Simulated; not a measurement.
# GaBi: the cell at several levels of theory

One table from this session's results is given with a row withheld; the runs are named, their logs left out.

Code: an electronic-structure code. PAW datasets, plane waves, zero pressure. No spin polarisation and no zero-point or thermal motion; the cell was built from a prototype and may be hypothetical.

**The system as given**

The symmetry is F-43m (No. 216, cubic); conventional cell a = 6.192 Å, 29.67 Å³ an atom. Around Ga lie 4 Bi at 2.68 Å; around Bi lie 4 Ga at 2.68 Å.

Structure file:

```xyz
2
Lattice="0.0000 3.0959 3.0959 3.0959 0.0000 3.0959 3.0959 3.0959 0.0000" Properties=species:S:1:pos:R:3 pbc="T T T"
Ga    0.0000    0.0000    0.0000
Bi    1.5479    1.5479    1.5479
```

The first run:

input.yaml reads:

```yaml
crystal:
  lattice:
    - [0.0, 3.0958676134, 3.0958676134]
    - [3.0958676134, 0.0, 3.0958676134]
    - [3.0958676134, 3.0958676134, 0.0]
  atoms:
    - { symbol: Ga, position: [0.0, 0.0, 0.0] }
    - { symbol: Bi, position: [0.25, 0.25, 0.25] }
kpoints:
  mp_grid: { grid: [6, 6, 6] }
hamiltonian:
  xc: pbe
scf:
  occupations: { method: fermi_dirac, width: 0.02 }
relax:
  f_tol: 0.005
  cell: {}
```

On the command line:

```bash
$ dft run input.yaml --threads 2 --pin off --max-ram 2211MiB --backend cpu --events-out ev --progress --plain --runs-dir out
```

Steps of the session up to this table: Relaxation with PBE; r2SCAN: cell and atoms; Relaxing with PBEsol; Relaxing with LDA; Relaxing with HSE06.

One of the session's tables, all rows but one given; the rest of the session is left out.

```
 level  a (Å)  volume (Å³/atom)
   PBE  6.457            33.653
r2SCAN  6.358            32.124
PBEsol      ?                 ?
   LDA  6.268            30.788
 HSE06  6.382            32.486
```

Q: Estimate the row for PBEsol from the others.

As computed: a (Å): 6.337; volume (Å³/atom): 31.817. In the column «a (Å)» it lies between LDA (6.268) and r2SCAN (6.358).

From the start to the first minimum the volume moved by +13.4 %. LDA gives the smallest cell and PBE the largest; they differ by 9.3 % in volume, a mean of 3.0 % in length. The meshes differ: PBE 6×6×6, r2SCAN 6×6×6, PBEsol 6×6×6, LDA 6×6×6, HSE06 4×4×4.

Caveats from the session: Warnings in the runs' records: filled band counts differ across k points.

Wall time of the runs with 2 atoms in the input: PBE relaxation, 4.8 s; PBEsol relaxation, 5.3 s; LDA relaxation, 6.1 s; r2SCAN relaxation, 15 s; HSE06 relaxation, 48 s. They ran on 2 threads of Arm Neoverse V1. This isn't a like-for-like benchmark. The hosts were shared, and the program was a development build.
